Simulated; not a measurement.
All numbers below come from an electronic-structure code, DFT PBE, scalar-relativistic, plane waves, PAW. Settings: cutoff 420 eV, Γ-centred meshes spaced at most about 0.3 Å⁻¹, and about 0.25 Å⁻¹ or finer for metals (2π included), Gaussian smearing. No spin polarisation.

Each guess is relaxed in cell and atoms at zero pressure, on a coarse mesh first where it starts far from rest and then on a converged one. The steps can't lower the symmetry of the start, but it can rise. Energies are static (0 K, no zero-point motion).

Two unrelaxed guesses for Si5Te:

A.

```xyz
6
Lattice="5.4482 0.0000 0.0000 -2.7241 4.7183 0.0000 0.0000 0.0000 5.0268" Properties=species:S:1:pos:R:3 pbc="T T T"
Si    2.7241    1.5727    0.0000
Si    1.7403    0.0000    2.5134
Si    1.8540    3.2112    2.5134
Si   -0.8701    1.5071    2.5134
Si    0.0000    3.1455    0.0000
Te    0.0000    0.0000    0.0000
```

B.

```xyz
6
Lattice="3.0253 0.0000 0.0000 0.0000 3.0253 0.0000 0.0000 0.0000 12.8153" Properties=species:S:1:pos:R:3 pbc="T T T"
Si    1.5127    1.5127    4.2864
Si    1.5127    1.5127    8.5288
Si    0.0000    0.0000    2.2554
Si    0.0000    0.0000   10.5599
Si    0.0000    0.0000    6.4076
Te    1.5127    1.5127    0.0000
```

Problem. Do they relax into the same structure? If not, which is lower?

Solution. No. A ends lower, by 43 meV/atom. A: P-62m at 21.5 Å³/atom → P-62m at 18.3 Å³/atom; B: P4/mmm at 19.5 Å³/atom → P4/mmm at 18.1 Å³/atom. Counting Si atoms around Te (those within 1.25 times the shortest such distance or 1.15 times the sum of covalent radii, 1.27 where that leaves under three; a plus sign parts nearer from farther groups; the shortest distance is added where it exceeds 1.18 times the sum of covalent radii), the end of A has Te 6+6 and the end of B has Te 10 from 3.4 Å. The end of A holds Si–Si bonds in all directions (shortest 2.54 Å); the end of B holds Si–Si nets (shortest 2.46 Å). End of A. Conventional cell: a = 6.112 Å, c = 3.390 Å. Si on a site of symmetry -6 is surrounded by 6 Si at 2.54 Å, 5 Si at 3.39–3.53 Å and 3 Te at 3.53 Å; around Si on a site of symmetry m2m lie 4 Si at 2.54 Å and 2 Te at 2.92 Å; around Te lie 6 Si at 2.92 Å, 2 Te at 3.39 Å and 6 Si at 3.53 Å. End of B. Conventional cell: a = 3.295 Å, c = 10.001 Å. Si on a site of symmetry 4mm is surrounded by 9 Si at 2.57–2.76 Å, 4 Si at 3.29 Å and 1 Te at 3.62 Å; Si on a second site of symmetry 4mm has 5 Si at 2.46–2.57 Å, 4 Si at 3.29 Å and 4 Te at 3.44 Å; around Te lie 4 Te at 3.29 Å and 10 Si at 3.44–3.62 Å; 1 more site not described.

Ends held by symmetry can be saddle points. Even the lowest of the cells shown lies +0.43 eV/atom against the elements. Spin–orbit coupling, which can matter for Te, is left out. Some types were kept out of the candidates beforehand, so the set may lack a known form.
